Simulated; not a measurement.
What a trial cell of Re3Pt relaxes into

All numbers below come from DFT r2SCAN, scalar-relativistic, plane waves, PAW. Cutoff 500 eV, Γ-centred k mesh, Gaussian smearing, no spin polarisation in the final step.

The start puts Re3Pt on the A15 structure type (Pm-3n, No. 223), with Pt in place of Si, Re in place of Cr, at a guessed volume.

```
CELL_PARAMETERS angstrom
4.94028 0.00000 0.00000
0.00000 4.94028 0.00000
0.00000 0.00000 4.94028
ATOMIC_POSITIONS crystal
Re 0.00000 0.50000 0.25000
Re 0.00000 0.50000 0.75000
Re 0.25000 0.00000 0.50000
Re 0.75000 0.00000 0.50000
Re 0.50000 0.75000 0.00000
Re 0.50000 0.25000 0.00000
Pt 0.00000 0.00000 0.00000
Pt 0.50000 0.50000 0.50000
```

Cell and atoms relax at zero pressure; the relaxation can't lower the symmetry of the start.

Formation energies are uncorrected and refer to the elements' standard structures at the same level.

**Question.** What does it relax into?

**Answer.** It keeps Pm-3n (No. 223). The result has the A15 structure. Conventional cell: a = 4.922 Å. Re has 2 Re at 2.46 Å, 4 Pt at 2.75 Å and 8 Re at 3.01 Å; around Pt lie 12 Re at 2.75 Å.

Space group Pm-3n (No. 223). a = 4.922 Å, b = 4.922 Å, c = 4.922 Å, α = 90.00°, β = 90.00°, γ = 90.00°
```json
{"atom": "Re", "site": "6c", "symmetry": "-4m.2", "x": "0.0000", "y": "0.5000", "z": "0.2500"}
{"atom": "Pt", "site": "2a", "symmetry": "m-3.", "x": "0.0000", "y": "0.0000", "z": "0.0000"}
```

**Question.** What are its volume, energy, density and gap?

**Answer.** The volume per atom is 14.91 Å³. The density is 20.99 g/cm³ and the energy over the elements is 0.17 eV/atom. The gap on the 8×8×8 mesh is 0 eV (a metal).

The final run used a 8×8×8 mesh on its 8-atom cell and 0.10 eV smearing. The k mesh leaves about 4 meV/atom of noise in metals. Spin–orbit coupling is left out. A structure relaxed within its symmetry needn't be a true minimum.

Cost: 2 runs of about 4.9 core-minutes in all, on Arm Neoverse V1 (shared hosts).